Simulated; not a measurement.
Ribbons are cut from the relaxed SnSe monolayer (P3m1, bond 2.74 Å, gap on the mesh 2.26 eV); N counts dimer lines (armchair) or zigzag chains, and the edge energy is per length, the mean of both edges over the sheet. Caps count from half an H2 molecule.

The calculation used an electronic-structure code, DFT PBE, scalar-relativistic, plane waves, PAW.

Cutoff 420 eV, Gaussian smearing of 0.05 eV, energies at zero smearing, symmetry of each start kept, collinear spin where a moment is listed.

| start | atoms | k mesh | edge energy (eV/Å) | period (Å) | gap on the mesh (eV) | size of the moment (μB per cell) |
| --- | --- | --- | --- | --- | --- | --- |
| zigzag, N = 4 with H caps | 10 | 1×1×14 | 0.157 | 3.998 | 1.22 | - |
| zigzag, N = 4 with H caps, edge spins started parallel | 10 | 1×1×14 | 0.156 | 3.999 | 1.21 | 0.00 |

A dash: not computed, or not clear enough to read.

Edges run without spin may have a lower magnetic state.

Cost: 2 runs of about 2.3 core-hours in all, on Intel Xeon Platinum 8259CL (Skylake/Cascade Lake) (shared hosts).